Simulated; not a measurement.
**Notes on Ba$_{2}$ZnAs$_{2}$**

```yaml
crystal:
  lattice:
    - [0.00000, 0.00000, 6.51216]
    - [6.89054, 0.00000, 0.00000]
    - [3.44527, 6.68452, -3.25608]
  atoms:
    - { symbol: Ba, position: [0.35970, 0.83148, 0.71940] }
    - { symbol: Ba, position: [0.64030, 0.16852, 0.28060] }
    - { symbol: Ba, position: [0.14030, 0.55088, 0.28060] }
    - { symbol: Ba, position: [0.85970, 0.44912, 0.71940] }
    - { symbol: Zn, position: [0.25000, 0.00000, 0.00000] }
    - { symbol: Zn, position: [0.75000, 0.00000, 0.00000] }
    - { symbol: As, position: [0.10649, 0.09359, 0.21298] }
    - { symbol: As, position: [0.89351, 0.90641, 0.78702] }
    - { symbol: As, position: [0.39351, 0.30657, 0.78702] }
    - { symbol: As, position: [0.60649, 0.69343, 0.21298] }
```

Single point with r2SCAN, no spin polarisation. Cutoff 500 eV, PAW datasets, 5×5×5 Γ-centred k mesh, gaussian filling (width 0.2071 eV).

- Electronic structure: The gap is 0.86 eV, indirect (the least direct gap found is 1.01 eV).
- Stress: The pressure is 1.0 GPa (compression positive), so with the atoms held at these fractions the cell would first expand.
- Forces: The largest is on Ba1 (and as large on other atoms): 0.13 eV/Å, components (0.09, 0.09, 0.00). It makes 30° with the line to a nearest neighbour, Zn6 at 3.27 Å, pointing towards it.
- Charges: Bader charges in e: Ba +1.31, Zn +0.39, As -1.51. In the mean Ba gives up most and As takes most.
- Contacts: Zn–As at 2.56 Å: least valence density 0.35 e/Å³ and ELF 0.38 there. Ba–Zn at 3.27 Å: least valence density 0.10 e/Å³ and ELF 0.06 there. Ba–As at 3.37 Å: least valence density 0.13 e/Å³ and ELF 0.14 there, a closed-shell (ionic or weak) contact. Both are smooth PAW fields, read partly inside the augmentation spheres.
- Formation energy: -1.16 eV an atom against the elements' usual phases (free molecules for gases, crystals otherwise, with no correction for O₂ or N₂), so it is bound against them; other compounds may still compete. Relaxing would lower it.

Origin: a known structure type with other elements, at an estimated volume, so it need not be a known compound. Caveats: wide smearing.

The run behind this (10 atoms in its input) needed 3.7 min on one thread (processor not recorded). The program was a development build.
